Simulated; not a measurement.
input.yaml

```yaml
crystal:
  lattice:
    - [0.0, 2.2961665996, 2.2961665996]
    - [2.2961665996, 0.0, 2.2961665996]
    - [2.2961665996, 2.2961665996, 0.0]
  atoms:
    - { symbol: Ce, position: [0.0, 0.0, 0.0] }
hamiltonian:
  xc: pbesol
  pseudopotentials:
    kind: paw
    paw:
      Ce: "pseudopotentials/Ce.paw"
basis:
  ecutwfc: 420
  fft_grid_basis: typed
kpoints:
  mp_grid: { grid: [16, 16, 16], shift: [0, 0, 0] }
magnetization:
  spin_polarized: false
scf:
  occupations: { method: fermi_dirac, width: 0.1 }
```

Terminal output

```
Warning: the record states the generating functional pbe (its physics header spells it `PBE`), which answers neither for hamiltonian.xc's functional nor for the pbesol family's — results may be inconsistent (PPs are generated against a specific XC)
band count auto-derived: 16 (N_el = 12.0; filled up to band 6; 10 by the electrons, moments and atoms)
Engine: dft, x86_64-unknown-linux-gnu
Pseudopotentials: kind: paw
Pseudopotential: Ce, paw, valence charge 12, recommended cutoff 420 eV (normal) 
Functional definition: PBEsol
  exchange = pbesol_x
  correlation = pbesol_c
Crystal: 1 atoms, lattice volume = 24.213 Å³
Basis set: ecut = 420 eV, 459 PW (Γ)
Bands: 16, of which v1, the nominal top of the filled ones, is band 6 counted from 1 (5 counted from 0)
Symmetry: 48 space group operations
Space group: Fm-3m (ITA 225), of the structure as read, at distance tolerance 2.9e-5 Å
k-points: 145 of 4096
Non-local potential: Ce, projectors of the file, l = 0: 3, l = 1: 2, l = 2: 2, l = 3: 3
PAW form: soft (Blöchl's): semilocal exchange-correlation on the pseudo side does not see the compensation charge
PAW frozen core: Ce, regenerated for the run's functional, and the local potential with it (the file was generated under x = pbe(κ = 0.804, μ = 0.2195149727645171), c = pbe(β = 0.06672455060314922))
PAW one-centre angular grid: Ce, 590 points (default); XC on 64 Gauss nodes
Initial density: superposition of atomic densities (neutral atoms: chi_scale 0, normalization atom), corrected by the library's trained network
Initial wavefunctions: pseudopotential atomic-orbital guess
Functional: x = pbesol(κ = 0.804, μ = 0.12345679012345678), c = pbesol(β = 0.046)
SCF iter   1: F=—  HF=-6484.885296 eV  |F-HF|=—  |Δ(HF+E_count)|=         —  Δρ=1.02e-2  dr2=1.77e-2  ethr=1.77e-3  ⟨swp⟩=5.8  Hψ=13560  notcnv=0
SCF iter   2: F=—  HF=-6484.885994 eV  |F-HF|=—  |Δ(HF+E_count)|=   6.98e-4  Δρ=7.03e-3  dr2=9.66e-3  ethr=1.48e-4  ⟨swp⟩=1.0  Hψ=3486  notcnv=0
SCF iter   3: F=—  HF=-6484.885347 eV  |F-HF|=—  |Δ(HF+E_count)|=   6.48e-4  Δρ=9.59e-4  dr2=2.07e-4  ethr=8.05e-5  ⟨swp⟩=1.7  Hψ=2457  notcnv=0
SCF iter   4: F=—  HF=-6484.885300 eV  |F-HF|=—  |Δ(HF+E_count)|=   4.61e-5  Δρ=1.07e-4  dr2=2.34e-6  ethr=1.73e-6  ⟨swp⟩=1.8  Hψ=2591  notcnv=0
SCF iter   5: F=—  HF=-6484.885300 eV  |F-HF|=—  |Δ(HF+E_count)|=   7.04e-7  Δρ=1.54e-5  dr2=4.37e-8  ethr=1.95e-8  ⟨swp⟩=2.3  Hψ=3276  notcnv=0
SCF iter   6: F=-6484.885300 eV  HF=-6484.885300 eV  |F-HF|=7.05e-10  |Δ(HF+E_count)|=   5.00e-9  Δρ=1.68e-6  dr2=7.91e-10  ethr=3.64e-10  ⟨swp⟩=1.2  Hψ=6438  notcnv=0
SCF 1 converged in 6 iterations: F = -6484.885300 eV  dr2 = 7.91e-10
SCF converged after 6 iterations
Free energy (F): -6484.885300 eV
Harris-Foulkes:  -6484.885300 eV  (|F-HF|=7.05e-10)
Internal energy: -6484.803897 eV  (E = F + TS)
E sigma→0 (E₀):  -6484.844598 eV
Entropy (-TS):   -0.081403 eV (-81.403 meV/atom)
Fermi energy:    17.919052 eV
--- Per-component energies (eV) ---
  E_band       = 39.519373
  E_kinetic    = 375.761943
  E_local      = -266.845862  (includes V_loc(G=0)·N_el)
  E_nonlocal   = -38.508457
  E_hartree    = 92.954538
  E_xc         = -223.418554
  E_vxc        = -249.592751  (∫ρ·V_xc dr)
  E_paw        = -5389.886022  (= ΣΔE_a)
  E_vpaw       = 32.795875  (= ΣTr[D̂ρ^β])
  E_aug_tail   = 0.000000  (compensation charges beyond the density's cutoff)
  E_ewald      = -1035.087778
  E_core_change = 0.226296  (= ΣΔE_core)
  E_smearing   = -0.081403  (= −TS)
  E_closure    = 0.000000  (closes the sum)
  Σ components = -6484.885300   (vs F -6484.885300, Δ=0.00e0)
```

With an open f shell the SCF can settle in more than one state.

Cost: the run behind this needed 0.47 s on 4 threads (processor not recorded). The program was a development build.
